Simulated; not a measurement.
**Energy ranking of TeAs₃F structures**

All numbers below come from an electronic-structure code, DFT PBE, scalar-relativistic, plane waves, PAW. Settings: cutoff 420 eV, Γ-centred meshes spaced at most about 0.3 Å⁻¹, and about 0.25 Å⁻¹ or finer for metals (2π included), Gaussian smearing. No spin polarisation.

Energies over the elements count from the elements' standard structures at the same level (F₂ as a molecule), with no fitted energy shifts.

Temperature and zero-point effects are left out. Larger cells and other orderings weren't all tried, so the list isn't exhaustive. The k mesh leaves some 4 meV/atom of noise in the energy of each metallic cell. Weakly bound directions are ill-defined at this level, which has no dispersion term (P-6m2 at 29.0 Å³/atom), and this can change margins and order among such cells. Spin–orbit coupling, which can matter for Te, is left out. The reference forms of As and Te are held partly by dispersion forces, which this level lacks.

Invented guesses were relaxed alike, and ends that match in structure were merged. ΔE counts from the first row. Coordination counts As or Te atoms around F (for each partner element, those within 1.25 times its shortest distance or 1.15 times the sum of covalent radii, where it is the nearest in units of that sum or under 1.3; a plus sign parts groups by distance over the sum of covalent radii; the shortest distance is added where it exceeds 1.18 times the sum of covalent radii). The ends were matched against large subsets of the Crystallography Open Database and the Materials Project, so a missing match doesn't prove that a structure is unreported.

```tsv
#	reached from	type and space group	atoms	Å³/atom	coordination	ΔE (meV/atom)	gap on mesh (eV)	in databases
1	LaMoN3 type (P4mm)	P4mm (No. 99)	5	27.9	F 4 from 2.4 Å	0	0.00	no match
2	random cell	P-6m2 (No. 187)	5	29.0	F 3 from 3.4 Å	6	0.00	no match
3	random cell	P-6m2 (No. 187)	5	25.6	F 3+6 from 2.5 Å	105	0.00	no match
4	random cell	P6/mmm (No. 191)	10	44.3	F 2	293	0.00	no match
5	Cr3GaN type (Pm-3m)	antiperovskite, Pm-3m (No. 221)	5	20.6	F 6 from 2.3 Å	433	0.00	no match
6	random cell	Pm-3m (No. 221)	5	30.4	F 12 from 3.8 Å	986	0.00	no match
```

The first two are tied within the noise. The first: Space group P4mm (No. 99), tetragonal, a = 4.777 Å, c = 6.115 Å. Te is surrounded by 6 As at 2.96–3.15 Å and 4 F at 3.83 Å; around As on a site of symmetry 2mm lie 2 F at 2.39 Å, 2 As at 2.74 Å and 2 Te at 2.99 Å; As on a site of symmetry 4mm has 4 As at 2.74 Å, 1 Te at 2.96 Å and 1 Te at 3.15 Å; F has 4 As at 2.39 Å, 4 As at 3.64 Å and 4 Te at 3.83 Å. Its energy over the elements is −0.07 eV/atom. It lies below the elements, which doesn't yet make it stable against other compounds or structures. An observed structure of this formula, if there is one, may be missing.

```xyz
5
Lattice="4.7773 0.0000 0.0000 0.0000 4.7773 0.0000 0.0000 0.0000 6.1146" Properties=species:S:1:pos:R:3 pbc="T T T"
Te    0.0000    0.0000    5.0569
As    0.0000    2.3887    3.2544
As    0.0000    0.0000    1.9041
As    2.3887    0.0000    3.2544
F     2.3887    2.3887    3.2614
```

The second: Space group P-6m2 (No. 187), hexagonal, a = 5.867 Å, c = 4.864 Å. Around Te lie 6 As at 2.84 Å and 3 F at 3.39 Å; around As lie 2 As at 2.53 Å, 2 Te at 2.84 Å, 2 F at 3.10 Å and 2 As at 3.33 Å; F has 6 As at 3.10 Å and 3 Te at 3.39 Å (long against the sum of covalent radii). The shortest distance is 2.39 Å (As–F) in the first and 2.53 Å (As–As) in the second. The second holds As–As units of three or more atoms (shortest 2.53 Å); in the first the shortest As–As distance is 2.74 Å, near bonding range too. Cells relaxed within their symmetry can be saddle points.
